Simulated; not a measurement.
Runs of the program on RuCl2. All rows change the cell; the cell of one of them follows. The structure is monoclinic, space group C2/m (No. 12). The conventional cell has a = 6.271 Å, b = 3.844 Å, c = 4.422 Å, α = 90.00°, β = 90.04°, γ = 90.00°. Ru (site symmetry 2/m) has 6 Cl at 2.34 to 2.59 Å as nearest neighbours. Around Cl (site symmetry m) lie 3 Ru at 2.34 to 2.59 Å. The cell comes from a database or a generator and needn't be the stable form of this composition.

```tsv
level	spin	U	k mesh	cutoff (eV)	hubbard projectors	double counting	gap on the mesh (eV)	pressure (GPa)	moment (μB)	largest force (eV/Å)
r2SCAN+U	collinear, antiferromagnetic start	Ru d U = 3 eV	3 × 5 × 4	500	ortho-atomic (the default)	fll (the default)	(c)	4.3	0.00	2.29
PBE+U	collinear, ferrimagnetic start	Ru d U = 3 eV	6 × 6 × 2	420	ortho-atomic (the default)	fll (the default)	1.85	2.4	0.00	2.33
r2SCAN+U	collinear, ferrimagnetic start	Ru d U = 3 eV	6 × 6 × 2	500	ortho-atomic (the default)	fll (the default)	2.49	4.3	0.00	2.28
PBE+U	collinear, antiferromagnetic start	Ru d U = 3 eV	3 × 5 × 4	420	ortho-atomic (the default)	fll (the default)	1.79	2.4	0.00	2.33
PBE+U	collinear, antiferromagnetic start	Ru d U = 6 eV	6 × 6 × 2	420	ortho-atomic (the default)	fll (the default)	2.96	5.8	0.00	(b)
r2SCAN	collinear, antiferromagnetic start	-	6 × 6 × 2	500	-	-	0.96	(a)	0.00	2.57
```

Alike in all rows: task single point; potentials or basis built-in PAW; cell another cell of the same crystal, with 6 atoms; smearing gaussian 0.05 eV.

Problem. Fill in the values left out.

Solution. (a) -0.8; (b) 2.21; (c) 2.41.

Caveats: the magnetic or orbital state may not be the lowest; forces of over 1 eV/Å show positions far from the minimum, so gaps and moduli don't describe the material at rest; the PAW data sets come from PBE, with cores solved anew for the run's functional, which leaves a small shift of forces and pressure (some runs); odd divisions of the mesh miss points on the zone boundary, where band edges often lie, so the gap on the mesh can be too wide (some runs).

A k mesh can miss the band edges, and the runs leave out spin-orbit coupling on Ru.

Not every run made on this cell is shown here.

Wall time of the runs with 6 atoms in the input: PBE+U single point (3 runs), 98 s to 9.6 min each; r2SCAN single point, 2.4 min; r2SCAN+U single point (2 runs), 6.1 to 8.7 min each. They ran on 2 threads of Arm Neoverse V2. Launch command: `dft run input.yaml --threads 2 --pin off --max-ram 5632MiB --backend cpu --events-out ev --progress --plain --runs-dir out`. This isn't a like-for-like benchmark. The hosts were shared with other jobs. The program was a development build.
